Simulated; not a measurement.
## Ordered cells of (Sn,Ge)O2 on the rutile lattice

Small ordered supercells, each relaxed with r2SCAN in a PAW code; x is the share of Ge. They stand for particular orderings, not for the random alloy. The cells were built from prototypes, so some may not be known phases; spin polarisation is off.

- Sn3GeO8 (Cmmm, 12 atoms): the symmetry is Cmmm (No. 65, orthorhombic); a = 6.592 Å, b = 6.621 Å, c = 6.244 Å in the conventional setting, 11.36 Å³ an atom. Ge has 6 O at 1.92 Å; Sn has 6 O at 2.05–2.07 Å; O has 1 Ge at 1.92 Å and 2 Sn at 2.05 Å; O has 1 Ge at 1.92 Å and 2 Sn at 2.07–2.08 Å; Sn has 6 O at 2.02–2.08 Å; O has 3 Sn at 2.02–2.05 Å.
- SnGeO4 (P-42_1m, 12 atoms): the symmetry is P-42_1m (No. 113, tetragonal); a = 4.584 Å, c = 6.084 Å in the conventional setting, 10.65 Å³ an atom. Sn has 6 O at 2.03–2.06 Å; O has 1 Ge at 1.90 Å and 2 Sn at 2.03–2.06 Å; Ge has 6 O at 1.90–1.94 Å; O has 2 Ge at 1.90–1.94 Å and 1 Sn at 2.05 Å.
- SnGeO4 (Cmmm, 6 atoms): the symmetry is Cmmm (No. 65, orthorhombic); conventional cell a = 6.428 Å, b = 6.544 Å, c = 3.043 Å, 10.67 Å³ an atom. Around Ge lie 6 O at 1.87–1.94 Å; around Sn lie 6 O at 2.03–2.07 Å; around O lie 1 Ge at 1.87 Å and 2 Sn at 2.03 Å; around O lie 2 Ge at 1.94 Å and 1 Sn at 2.07 Å.
- SnGe3O8 (Cmmm, 12 atoms): it is orthorhombic, Cmmm (No. 65); conventional cell a = 6.313 Å, b = 6.407 Å, c = 5.920 Å, 9.98 Å³ an atom. Around Sn lie 6 O at 2.02–2.04 Å; around Ge lie 6 O at 1.89–1.92 Å; around O lie 2 Ge at 1.92 Å and 1 Sn at 2.04 Å; around O lie 2 Ge at 1.87–1.89 Å and 1 Sn at 2.02 Å; around Ge lie 6 O at 1.87–1.96 Å; around O lie 3 Ge at 1.90–1.96 Å.
- SnGe3O8 (Cmmm, 12 atoms, c): space group Cmmm (No. 65), orthorhombic; conventional cell a = 6.313 Å, b = 6.407 Å, c = 5.920 Å, 9.98 Å³ an atom. Ge has 6 O at 1.89–1.92 Å; Sn has 6 O at 2.02–2.04 Å; O has 2 Ge at 1.87–1.89 Å and 1 Sn at 2.02 Å; O has 2 Ge at 1.92 Å and 1 Sn at 2.04 Å; Ge has 6 O at 1.87–1.96 Å; O has 3 Ge at 1.90–1.96 Å.

d is direct, i indirect.

| cell | x | volume (Å³/atom) | gap, PBE (eV) | gap, r2SCAN (eV) | gap, HSE06 (eV) |
| --- | --- | --- | --- | --- | --- |
| Sn3GeO8 (Cmmm, 12 atoms) | 0.250 | 11.36 | 1.07 d (Γ) | 1.74 d (Γ) | – |
| SnGeO4 (P-42_1m, 12 atoms) | 0.500 | 10.65 | 1.18 d (Γ) | 1.85 d (Γ) | 2.99 d (Γ) |
| SnGeO4 (Cmmm, 6 atoms) | 0.500 | 10.67 | 1.16 d (Γ) | 1.83 d (Γ) | 2.97 d (Γ) |
| SnGe3O8 (Cmmm, 12 atoms) | 0.750 | 9.98 | 1.40 d (Γ) | 2.09 d (Γ) | 3.27 d (Γ) |
| SnGe3O8 (Cmmm, 12 atoms, c) | 0.750 | 9.98 | 1.40 d (Γ) | 2.09 d (Γ) | 3.27 d (Γ) |

Q: Which of the orderings at x = 0.500 has the lowest r2SCAN energy?

A: SnGeO4 (P-42_1m, 12 atoms); above it SnGeO4 (Cmmm, 6 atoms) by 10 meV an atom.

Spin-orbit coupling is left out, which matters wherever the heavy atoms make up the band edges.

The meshes of the hybrids are coarse, so their gaps aren't converged to the digits shown.

Wall times with 6 to 12 atoms in the input: r2SCAN single point (5 runs), 4.5 to 10 s each on 2 threads, plus one NVIDIA H100 GPU for 4 of the runs; PBE band structure (5 runs), 4 to 14 s each on 2 threads, plus one NVIDIA H100 GPU for 4 of the runs; r2SCAN relaxation (5 runs), 11 to 45 s each on 2 threads, plus one NVIDIA H100 GPU for 4 of the runs; PBE relaxation (5 runs), 9 to 23 s each on 2 threads, plus one NVIDIA H100 GPU for 4 of the runs; HSE06 single point (4 runs), 38 to 82 s each on one NVIDIA H100 GPU, with 2 threads. They ran on 2 threads of AMD EPYC 7R13 (Zen 3), plus one NVIDIA H100 GPU for 20 of the runs. Each time covers all that its run computed. The hosts were shared with other jobs. The program was a development build.
